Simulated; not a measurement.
# What a trial cell of Si3As relaxes into

The calculation used DFT r2SCAN, scalar-relativistic, plane waves, PAW. Cutoff 500 eV, Γ-centred k mesh, Gaussian smearing, no spin polarisation in the final step.

The start puts Si3As on the anti-BiF3 (D0_3) structure type (Fm-3m, No. 225), with As in place of Bi, Si in place of F, at a guessed volume.

```
Si As
1.0
     0.00000    3.34412    3.34412
     3.34412    0.00000    3.34412
     3.34412    3.34412    0.00000
Si As
3 1
Direct
  0.50000 0.50000 0.50000
  0.25000 0.25000 0.25000
  0.75000 0.75000 0.75000
  0.00000 0.00000 0.00000
```

Cell and atoms relax at zero pressure; the relaxation can't lower the symmetry of the start. After a coarse first stage the cell is made exact in the group found at 0.06 Å.

Formation energies are uncorrected and refer to the elements' standard structures at the same level.

**Question.** Describe the relaxed structure.

**Answer.** It keeps Fm-3m (No. 225). The result has the BiF3 (D0_3) structure. Conventional cell: a = 6.289 Å. Around Si on Wyckoff site b (1 atom of the primitive cell) lie 8 Si at 2.72 Å and 6 As at 3.14 Å; around Si on Wyckoff site c (2 atoms of the primitive cell) lie 4 As at 2.72 Å, 4 Si at 2.72 Å and 6 Si at 3.14 Å; around As lie 8 Si at 2.72 Å and 6 Si at 3.14 Å.

```cif
data_structure
_symmetry_space_group_name_H-M 'Fm-3m'
_symmetry_Int_Tables_number 225
_cell_length_a 6.2895
_cell_length_b 6.2895
_cell_length_c 6.2895
_cell_angle_alpha 90.000
_cell_angle_beta 90.000
_cell_angle_gamma 90.000
_cell_volume 248.80
loop_
_atom_site_label
_atom_site_type_symbol
_atom_site_symmetry_multiplicity
_atom_site_Wyckoff_symbol
_atom_site_fract_x
_atom_site_fract_y
_atom_site_fract_z
_atom_site_occupancy
Si1 Si 4 b 0.50000 0.00000 0.00000 1
Si2 Si 8 c 0.25000 0.75000 0.75000 1
As1 As 4 a 0.00000 0.00000 0.00000 1
```

**Question.** What are its volume, energy, density and gap?

**Answer.** The volume per atom is 15.55 Å³, the density is 4.25 g/cm³ and the energy over the elements is 0.78 eV/atom. The gap on the 12×12×12 mesh is 0 eV (a metal).

The final run used a 12×12×12 mesh on its 4-atom cell and 0.10 eV smearing. The k mesh leaves about 4 meV/atom of noise in metals. A structure relaxed within its symmetry needn't be a true minimum.

Cost: 4 runs of about 0.99 core-minutes in all, on Intel Xeon 6975P-C (Granite Rapids) (shared hosts).